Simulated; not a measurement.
**Co started on a Pb site in rocksalt PbSe, 64 atoms, charge −1**

All numbers come from an electronic-structure code (PAW, plane waves, no spin–orbit coupling) at the single k point (¼, ¼, ¼) without its symmetry partners. The atoms were relaxed with PBEsol in a fixed cell; other functionals are single points on those atoms unless said otherwise. The valence top and gap of the host come from the perfect supercell at Γ, which can miss a band edge that doesn't fold there, PBEsol gap 0.11 eV, HSE06 gap 0.71 eV. The charge correction uses an assumed dielectric constant of 210.

Relaxed structure:

```
Se Pb Co
1.0
    12.20000    0.00000    0.00000
     0.00000   12.20000    0.00000
     0.00000    0.00000   12.20000
Se Pb Co
32 31 1
Direct
  0.25023 0.99960 0.00194
  0.24840 0.00856 0.50180
  0.25220 0.49962 0.99266
  0.32929 0.51308 0.48442
  0.75082 0.99892 0.00111
  0.74826 0.00810 0.50093
  0.75212 0.49908 0.99339
  0.69127 0.51397 0.48937
  0.00064 0.24983 0.00011
  0.99931 0.25415 0.49985
  0.00119 0.74928 0.00144
  0.99942 0.74721 0.50164
  0.50084 0.24602 0.00374
  0.49895 0.23766 0.50417
  0.50115 0.74673 0.00938
  0.50170 0.73447 0.51848
  0.00041 0.99967 0.25147
  0.00032 0.00099 0.75099
  0.99967 0.49951 0.25499
  0.00145 0.50096 0.74708
  0.50064 0.99102 0.25399
  0.50031 0.99677 0.75473
  0.50233 0.48162 0.26621
  0.50045 0.49611 0.76288
  0.24944 0.24830 0.25047
  0.25054 0.25111 0.75066
  0.25031 0.74912 0.25335
  0.25057 0.75077 0.75354
  0.75090 0.24680 0.24921
  0.75065 0.25094 0.74919
  0.75210 0.74710 0.25205
  0.75171 0.75077 0.75328
  0.00010 0.99903 0.99947
  0.99816 0.00343 0.49944
  0.00106 0.49883 0.99365
  0.96157 0.50370 0.49550
  0.49909 0.99587 0.00335
  0.49786 0.00104 0.50194
  0.49943 0.49747 0.99923
  0.25121 0.25067 0.99901
  0.25456 0.25770 0.49787
  0.25166 0.74813 0.00235
  0.25314 0.74609 0.50131
  0.74855 0.24861 0.99752
  0.74182 0.25685 0.49664
  0.74880 0.74836 0.00234
  0.74724 0.75449 0.50179
  0.25095 0.99686 0.25094
  0.25048 0.00093 0.74955
  0.25353 0.49784 0.25102
  0.25838 0.50207 0.73640
  0.74807 0.99560 0.24942
  0.74816 0.00031 0.74917
  0.74715 0.49571 0.24406
  0.74324 0.50131 0.74216
  0.99989 0.24810 0.24950
  0.00004 0.25108 0.74757
  0.00047 0.74818 0.25029
  0.00030 0.74908 0.75073
  0.49969 0.23903 0.25560
  0.49946 0.24862 0.75028
  0.50066 0.73191 0.26769
  0.49996 0.74381 0.76076
  0.50723 0.56592 0.43492
```

Chemical potentials μ are those of reference phases of the elements at zero temperature by the same functional (the usual solids, diamond for C, grey Sn, and the molecules H2, N2, O2, F2, Cl2, Br2 and S8).

```csv
functional,E(defect) − E(host) − Σ nμ + q·E_VBM (eV),monopole (eV),alignment (eV),formation energy at E_F = VBM (eV),moment (μB),"wall time, shared host"
PBEsol,3.12,0.01,0.00,3.13,0 (no spin),26 s on NVIDIA GB200 (relaxation)
HSE06,3.26,0.01,0.02,3.29,0 (no spin),78 s on NVIDIA GB200
```

How does the monopole term follow by hand for this cubic cell?

q²·α·e²/(4πε₀)/(2εL) with the Madelung constant α = 2.837 and e²/4πε₀ = 14.40 eV·Å: 1 × 2.837 × 14.40 / (2 × 210 × 12.200) = 0.01 eV.

HSE06 one-electron levels near the gap (the ten most localised at most), from the host's valence top, not corrected for the charge's images:

| level (eV) | spin | filling | atoms sharing it | element of the atom with most weight |
| --- | --- | --- | --- | --- |
| -0.22 | both | 2.00 | 5.0 | Co |

The runs had no spin polarisation though PBEsol leaves holes or close levels at the Fermi level; a state of higher spin may be lower.

All elements are taken at their own reference at once; growth conditions shift these energies, within the limits that competing phases set.

One k point and a cell of this size can leave errors of several tenths of an eV in such numbers.
